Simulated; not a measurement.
TaS2 with and without relativity

```yaml
crystal:
  lattice:
    - [1.67051, 0.96447, 6.98199]
    - [-1.67051, 0.96447, 6.98199]
    - [0.00000, -1.92893, 6.98199]
  atoms:
    - { symbol: Ta, position: [0.16677, 0.16677, 0.16677] }
    - { symbol: S, position: [0.57473, 0.57473, 0.57473] }
    - { symbol: S, position: [0.42550, 0.42550, 0.42550] }
```

The cell comes from a relaxation on PAW files under the same functional, begun from a database entry that needn't be the ground state.

All-electron LAPW under PBE, with a Γ-centred 13×13×13 k mesh, Fermi–Dirac smearing of 0.05 eV, no spin polarisation. The basis error target is 0.5 meV/atom. The same cell is solved at each level of relativity (Schrödinger's equation, the scalar-relativistic one, Dirac's), and each level may then relax the cell.

The elements are taken as S S6 rings, Ta bcc, each relaxed on PAW files under the same functional and computed by the same method as the compound; zero-point and thermal terms are left out. PBE lacks dispersion, which leaves layered or molecular solids underbound, be they references or the compound itself. S6 rings stand in for α-S8. Formation energies keep the scalar-relativistic cells of compound and elements, so at the other levels neither side is at rest.

The relaxed volume lies +11 % from the database entry's, so this cell isn't the real material's; missing dispersion or a faulty entry can cause that.

| level | P at the cell (GPa) | gap (eV) | ΔE(formation) at the fixed cells (eV/atom) | relaxed V (Å³/atom) |
| --- | --- | --- | --- | --- |
| scalar-relativistic | 0.05 | 0.00 | -1.105 | 22.51 |
| non-relativistic | ? | 0.00 | -1.119 | 22.77 |
| with spin–orbit coupling | -0.02 | 0.00 | – | – |

Task: What belongs in the row "non-relativistic", column "P at the cell (GPa)"?

Result: 3.81.

Task: Does scalar relativity shrink or swell this crystal?

Result: It shrinks it by 1.1 % in volume against the non-relativistic cell.

Task: How do the Löwdin populations move when relativity is switched off?

Result: Ta 6s 0.60 → 0.53, Ta 5d 3.83 → 3.97 electrons an atom. The projections hold only the shells that the free atoms fill, so charge of other character is partly counted to these shells and partly left out.

Cost: 5 timed runs behind this (inputs of 3 atoms) needed 2.3 to 14 min of wall time each (median 4.8 min), on 2 threads of Arm Neoverse V2. Launch command: `dft run input.yaml --threads 2 --pin off --max-ram 6144MiB --backend cpu --events-out ev --progress --plain --runs-dir out`. The hosts were shared with other jobs. The program was a development build.
